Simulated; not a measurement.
All numbers below come from DFT PBE, scalar-relativistic, plane waves, PAW, and for the lanthanide a 4f-in-core norm-conserving potential. All cells share a 660 eV cutoff and Γ-centred k meshes spaced about 0.3 Å⁻¹ or finer (0.25 for metals, 2π included). No spin polarisation.

All energies are static (0 K, no zero-point motion).

Compare these two cells of PrTaF₂, each relaxed at this level.

1.

```
CELL_PARAMETERS angstrom
3.16509 0.00000 0.00000
0.00000 3.16509 0.00000
0.00000 0.00000 6.71162
ATOMIC_POSITIONS crystal
Pr 0.00000 0.00000 0.00000
Ta 0.50000 0.50000 0.50000
F 0.50000 0.50000 0.17433
F 0.50000 0.50000 0.82567
```

2.

```
CELL_PARAMETERS angstrom
-1.48896 3.21173 4.09770
1.48896 -3.21173 4.09770
1.48896 3.21173 -4.09770
ATOMIC_POSITIONS crystal
Pr 0.00000 0.50000 0.50000
Ta 0.50000 0.50000 0.00000
F 0.24840 0.24840 0.00000
F 0.75160 0.75160 0.00000
```

**Question.** Which would you expect to be lower, and how large is the difference?

**Answer.** Cell 1 is lower, by 10 meV/atom. Cell 1 has space group P4/mmm (No. 123), 16.8 Å³/atom and no gap on its mesh; cell 2 has space group Immm (No. 71), 19.6 Å³/atom and no gap. Counting F atoms around Pr and Ta (those within 1.25 times the shortest such distance or 1.15 times the sum of covalent radii, 1.27 where that leaves under three), cell 1 has Pr 8, Ta 2 and cell 2 has Pr 4, Ta 2. The denser one is the lower, and pressure would at first widen the difference. Both come from trial cells of a structure search, whose lowest cell (Pc, 17.9 Å³/atom) lies 199 meV/atom below the lower of the two.

The k mesh leaves some 4 meV/atom of noise in the energy of each metallic cell. These runs have no spin–orbit coupling, which can matter for Ta. A magnetic state wasn't ruled out in cells without spin, among them Immm. Trial moments fell under 0.15 μB along the way in P4/mmm; another start might hold them. Cells relaxed within their symmetry can be saddle points. Some structure types and database cells were kept out of the candidates from the start, so a known form may be missing.

The lanthanide is trivalent by construction, without f bands, f moments or other valences.

Wall-clock times, where recorded: PBE single point (4 runs, 4 atoms), 19 to 37 s each on one thread; PBE cell relaxation (3 runs, 4 to 8 atoms), 2.1 to 8.4 min each on 1 to 4 threads. They ran on Intel Xeon Platinum 8259CL (Skylake/Cascade Lake). Launch command of the longest: `dft run input.yaml --threads 1 --pin off --max-ram 2816MiB --backend cpu --events-out ev --progress --plain --runs-dir out`. Each time covers all that its run computed. The hosts were shared, and the program was a development build.
